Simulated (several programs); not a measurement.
## SiGe (ordering on diamond) from semi-empirical methods to plane-wave DFT

An ordered 4-atom cell of SiGe on the diamond lattice (Pmma), relaxed with r2SCAN in the unnamed code, was computed with several methods. The symmetry is Pmma (No. 51, orthorhombic); conventional cell a = 3.925 Å, b = 3.931 Å, c = 5.537 Å, 21.36 Å³ an atom. Si is surrounded by 2 Si at 2.37 Å and 2 Ge at 2.40 Å; Ge is surrounded by 2 Si at 2.40 Å and 2 Ge at 2.44 Å. The structure was generated, not taken from experiment, and needn't be the ground state; spin polarisation is off.

```yaml
crystal:
  lattice:
    - [3.92528, 0.00000, 0.00000]
    - [0.00000, 3.93059, 0.00000]
    - [0.00000, 0.00000, 5.53686]
  atoms:
    - { symbol: Si, position: [0.75000, 0.00000, 0.87999] }
    - { symbol: Si, position: [0.25000, 0.00000, 0.12001] }
    - { symbol: Ge, position: [0.25000, 0.50000, 0.36938] }
    - { symbol: Ge, position: [0.75000, 0.50000, 0.63062] }
```

Gaps and times are for a single point on this cell; volume and bulk modulus come from each method's own relaxation or energy curve at fixed shape, which is too stiff where a cell has free coordinates or axes. Times are rough, from shared hosts (AMD EPYC 9R45 96-Core Processor; Arm Neoverse N1; Arm Neoverse V1), and each method has its own mesh and cell size. A dagger marks a closed or tiny gap in a crystal that DFT finds insulating: a failure of the method or a wrong SCF state. A double dagger marks a value from a curve with shape and coordinates held. A star marks a curve whose lowest point is an end point. PM6 (MOPAC), PM7 (MOPAC), GFN1-xTB (tblite), GFN2-xTB (tblite) treat a cluster of cells at its zone centre, which samples few k points: where these miss a band edge, the gap comes out too large for that reason alone. Gaps from k meshes are read at a limited set of points (mesh, symmetry points, PBE's band edges), so each method's own least gap may be somewhat smaller. Force fields have no electrons; where one was fitted to this phase, its volume and modulus reflect the fit. xTB and the PM methods were fitted mostly to molecules, and can miss a solid's gap by electronvolts. Minimal bases can be far off for gaps. Times of the plane-wave ladder aren't listed, since it ran on unlike processors and cards. GLLB-SC's gap includes the derivative discontinuity. G0W0 is at finite bands, cutoff and mesh. d marks a direct gap, i an indirect one (no mark: not told apart), a dash a value that wasn't computed or didn't pass its checks.

```tsv
method	kind	gap (eV)	own volume (Å³/atom)	bulk modulus (GPa)	atoms computed	processor time
SiCGe.tersoff (LAMMPS)	force field	–	21.27	86‡	4	–
light PBE (260 eV and a coarse mesh)	light plane-wave	0.35 i	–	–	4	0.43 s
PBE	semilocal	0.37 i	21.97	74‡	4	–
PBE/SZV (CP2K)	small basis	1.82 i	21.98‡	87‡	4	–
r2SCAN	semilocal	0.61 i	21.36	85‡	4	–
PBE/DZVP (CP2K)	small basis	0.39 i	22.08‡	74‡	4	–
GFN1-xTB (tblite)	tight binding	0.01†	23.29*‡	74*‡	cluster	–
PM6 (MOPAC)	semi-empirical	0.98	–	–	cluster	–
GFN2-xTB (tblite)	tight binding	1.36	20.76‡	78‡	cluster	–
GLLB-SC (GPAW)	model potential	0.69	–	–	4	–
PBE/single zeta (GPAW)	small basis	0.64 i	–	–	4	–
PM7 (MOPAC)	semi-empirical	4.48	19.01*‡	192*‡	cluster	–
PBE+SOC	semilocal	0.33 i	–	–	4	–
PBE0	hybrid	1.60 i	–	–	4	–
HSE06	hybrid	0.96 i	–	–	4	–
G0W0@PBE (140 eV screening cutoff)	many-body	0.78	–	–	4	–
G0W0@r2SCAN (140 eV screening cutoff)	many-body	0.91	–	–	4	–
G0W0@HSE06 (140 eV screening cutoff)	many-body	1.04	–	–	4	–
```

Against HSE06 (0.96 eV) and with closed or daggered gaps left aside, the nearest gap at the points sampled is that of PM6 (MOPAC) (+0.02 eV) and the farthest that of PM7 (MOPAC) (+3.52 eV). HSE06 is only a yardstick of convenience, and nearness to it can be luck.

Volumes against r2SCAN's: SiCGe.tersoff (LAMMPS) -0.4 %, PBE +2.9 %.

Only the rows marked +SOC include spin-orbit coupling.
